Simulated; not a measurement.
# Relaxing B2O

All numbers below come from DFT PBE, scalar-relativistic, plane waves, PAW. Cutoff 420 eV, Γ-centred k mesh, Gaussian smearing, no spin polarisation in the final step.

The start is a random cell of B2O with space group C2/c (No. 15), drawn with lower limits on the distances.

```xyz
6
Lattice="2.2927 -2.5505 0.0000 2.2927 2.5505 0.0000 -1.8767 0.0000 4.0874" Properties=species:S:1:pos:R:3 pbc="T T T"
B     0.8290    1.1833    0.5109
B     0.5253   -1.3673    1.5328
B    -0.1093   -1.1833    2.5546
B    -0.4131    1.3673    3.5765
O     1.1463   -1.2753    0.0000
O     0.2080    1.2753    2.0437
```

Cell and atoms relax at zero pressure; the relaxation can't lower the symmetry of the start. After a coarse first stage the cell is made exact in the group found at 0.06 Å.

The zero of energy is the elements' standard structures at the same level (O₂ as a molecule); no fitted shifts are applied.

Problem. Which crystal results?

Solution. It ends in C2/m (No. 12). Conventional cell: a = 3.933 Å, b = 8.368 Å, c = 2.772 Å, β = 110.6°. B is coordinated by 1 O at 1.34 Å and 2 B at 1.71 Å; O has 2 B at 1.34 Å.

```
B O
1.0
     1.96662   -4.18414    0.00000
     1.96662    4.18414    0.00000
    -0.97678    0.00000    2.59421
B O
2 1
Cartesian
  2.7331 0.0000 1.7697
  0.2234 0.0000 0.8246
  1.4782 0.0000 1.2971
```

Problem. What are its volume, energy, density and gap?

Solution. The volume per atom is 14.2 Å³. The density is 1.5 g/cm³. The energy over the elements is -0.67 eV/atom. The gap on the 14×14×18 mesh is 0 eV (a metal).

The final run used a 14×14×18 mesh on its 3-atom cell and 0.10 eV smearing. For metals, differences of a few meV/atom aren't resolved. Weakly bound directions are ill-defined at this level, which has no dispersion term. A structure relaxed within its symmetry needn't be a true minimum. The steps took about 8 core-minutes in all.